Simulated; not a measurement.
Kick test of a cell of LiAlH4

The structure comes from a generated guess, relaxed at this level; another structure or a mixture of phases may lie lower.

Level of theory: DFT PBE, scalar-relativistic, plane waves, PAW. Plane waves to 420 eV, a k mesh through Γ of 6×6×4 on the computed 12-atom cell and Gaussian smearing (0.02 eV); no spin polarisation.

The cell below (12 atoms, space group Cmcm (No. 63)) is relaxed within its symmetry.

```yaml
crystal:
  lattice:
    - [2.67427, -3.92791, 0.00000]
    - [2.67427, 3.92791, 0.00000]
    - [0.00000, 0.00000, 6.23776]
  atoms:
    - { symbol: Li, position: [0.50000, 0.50000, 0.50000] }
    - { symbol: Li, position: [0.50000, 0.50000, 0.00000] }
    - { symbol: Al, position: [0.85129, 0.14871, 0.25000] }
    - { symbol: Al, position: [0.14871, 0.85129, 0.75000] }
    - { symbol: H, position: [0.73906, 0.26094, 0.46691] }
    - { symbol: H, position: [0.26094, 0.73906, 0.53309] }
    - { symbol: H, position: [0.77480, 0.72508, 0.75000] }
    - { symbol: H, position: [0.27492, 0.22520, 0.75000] }
    - { symbol: H, position: [0.73906, 0.26094, 0.03309] }
    - { symbol: H, position: [0.26094, 0.73906, 0.96691] }
    - { symbol: H, position: [0.72508, 0.77480, 0.25000] }
    - { symbol: H, position: [0.22520, 0.27492, 0.25000] }
```

For the test it was strained at random (σ = 1.5 % a component), the atoms were moved at random (σ = 0.05 Å), and all was relaxed again on a coarse 4×4×2 mesh (in the run’s order of axes) with 0.10 eV smearing, with no symmetry imposed.

Question: Is the structure stable against such a distortion?

Answer: It returns, within 1 meV/atom of the unmoved cell on that mesh and with the same symmetry when read at 0.1 Å (C2/m at 0.01 Å, so small strains and shifts remain). So it is stable against the distortions that fit this cell and that this random move excites. Modes that don't fit the cell aren't tested.

Wall times with 12 atoms in the input, where recorded: PBE single point, 1.9 s; PBE cell relaxation (2 runs), 23 to 26 s each. They ran on one thread of Arm Neoverse V2. Launch command: `dft run input.yaml --threads 1 --pin off --max-ram 2560MiB --backend cpu --events-out ev --progress --plain --runs-dir out`. The times give a sense of scale, and aren't a controlled comparison. The hosts were shared with other jobs. The program was a development build.
